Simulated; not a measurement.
# CsH: convergence with the PAW cutoff

The task here is to estimate one member of a computed series from the others.

Program: an electronic-structure code. Level of theory: DFT, PBE, PAW with the program's default frozen-core files, scalar-relativistic. These are calculated values, not measurements.

2 further runs of the same task are left out: 1 that didn't finish, 1 set aside as unsound or not needed.

### Starting point

Symmetry: F-43m, No. 216, cubic system. The conventional cell has a = 7.000 Å, b = 7.000 Å, c = 7.000 Å, α = 90.00°, β = 90.00°, γ = 90.00°. Around Cs (site symmetry -43m) lie 4 H at 3.03 Å. H (site symmetry -43m) is surrounded by 4 Cs at 3.03 Å.

Structure file:

```cif
data_structure
_symmetry_space_group_name_H-M 'P 1'
_symmetry_Int_Tables_number 1
_cell_length_a 4.9494
_cell_length_b 4.9494
_cell_length_c 4.9494
_cell_angle_alpha 60.000
_cell_angle_beta 60.000
_cell_angle_gamma 60.000
_cell_volume 85.73
loop_
_atom_site_label
_atom_site_type_symbol
_atom_site_fract_x
_atom_site_fract_y
_atom_site_fract_z
_atom_site_occupancy
Cs1 Cs 0.00000 0.00000 0.00000 1
H1 H 0.25000 0.25000 0.25000 1
```

The structure (zincblende type) was typed from a prototype and relaxed by PAW; whether it is the ground state wasn't tested.

Atoms are numbered in the order of the input: Cs1, H2.

Set-up of the first run:

input.yaml reads:

```yaml
crystal:
  lattice:
    - [0.0, 3.49978077, 3.49978077]
    - [3.49978077, 0.0, 3.49978077]
    - [3.49978077, 3.49978077, 0.0]
  atoms:
    - { symbol: Cs, position: [0.0, 0.0, 0.0] }
    - { symbol: H, position: [0.25, 0.25, 0.25] }
kpoints:
  mp_grid: { grid: [11, 11, 11] }
scf:
  occupations: { method: fermi_dirac, width: 0.05 }
hamiltonian:
  xc: pbe
  pseudopotentials: { kind: paw }
output:
  forces: true
  stress: true
  eigenvalues: true
  efg: { contact_densities: true }
  write_density: true
  write_potential: true
  elf: true
  volumetric_format: npy
basis:
  ecutwfc: 150
```

Started as:

```console
> dft run input.yaml --threads 1 --pin off --max-ram 2048MiB --backend cpu --events-out ev --progress --plain --runs-dir out
```

Among the steps run: With PAW files, cutoff 150 eV; With PAW files, cutoff 200 eV; With PAW files, cutoff 250 eV; With PAW files, cutoff 500 eV; With PAW files, cutoff 600 eV.

One of the session's tables, all rows but one given; the rest of the session is left out.

It belongs to the step «The sweep in one table». 

```
cutoff (eV)  pressure (GPa)  gap on the k mesh (eV)
        150            0.14                    2.87
        200               ?                       ?
        250            0.01                    2.88
        500            0.00                    2.89
        600            0.00                    2.89
```

Q: Estimate the row for cutoff (eV) = 200 from the others.

Worked estimate for «pressure (GPa)». A straight line through the neighbours (150, 0.14) and (250, 0.01) gives 0.14 + (0.01 − 0.14) × (200 − 150) / (250 − 150) = 0.08; a parabola fitted to 3 rows on both sides gives 0.07.

**Answer.** pressure (GPa): 0.05; gap on the k mesh (eV): 2.87. In «pressure (GPa)» the line misses by +0.03 and the parabola by +0.02.

Energies are those extrapolated to zero smearing.

Caveats from the session: Warnings in the runs' records: gradients without spin orbit, cutoff below recommended.

Cost: 5 timed runs behind this (inputs of 2 atoms) needed 1.7 to 5.5 s of wall time each (median 2 s), on one thread of Intel Xeon 6975P-C (Granite Rapids). The hosts were shared, so the times are rough. The program was a development build.
